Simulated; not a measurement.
All numbers below come from DFT PBE, scalar-relativistic, plane waves, PAW. All cells share a 420 eV cutoff and Γ-centred k meshes spaced at most about 0.3 Å⁻¹ (2π included). No spin polarisation.

All energies are static (0 K, no zero-point motion).

**Question.** Which of these relaxed structures of Sc2Al3N5 is the lowest in energy?
A.

```xyz
10
Lattice="1.5101 0.8718 12.2472 -1.5101 0.8718 12.2472 0.0000 -1.7437 12.2472" Properties=species:S:1:pos:R:3 pbc="T T T"
Sc    0.0000    0.0000   33.0954
Sc    0.0000    0.0000    3.6461
Al    0.0000    0.0000   11.0758
Al    0.0000    0.0000   18.3708
Al    0.0000    0.0000   25.6657
N     0.0000    0.0000   22.1878
N     0.0000    0.0000    7.2641
N     0.0000    0.0000   29.4774
N     0.0000    0.0000   14.5537
N     0.0000    0.0000    0.0000
```

B.

```xyz
10
Lattice="-1.5222 1.5222 10.6152 1.5222 -1.5222 10.6152 1.5222 1.5222 -10.6152" Properties=species:S:1:pos:R:3 pbc="T T T"
Sc    0.0000    0.0000   12.7936
Sc    0.0000    0.0000    8.4368
Al    0.0000    0.0000    0.0000
Al    0.0000    0.0000    4.3042
Al    0.0000    0.0000   16.9262
N     0.0000    0.0000    2.1629
N     0.0000    0.0000   14.9681
N     0.0000    0.0000    6.2623
N     0.0000    0.0000   19.0676
N     0.0000    0.0000   10.6152
```

**Answer.** A. The other, B, lies 62 meV/atom higher. Forms: A R-3m; B I4/mmm. Counting N atoms around Al and Sc (those within 1.25 times the shortest such distance or 1.15 times the sum of covalent radii, 1.27 where that leaves under three; a plus sign parts nearer from farther groups; a slash parts the counts of unlike sites): A has Sc 6, Al 6; B has Sc 6, Al 1+5/6. Both come from invented guesses.

Cells relaxed within their symmetry can be saddle points. Some candidate types were left out of the draw beforehand, so a known form may be missing.
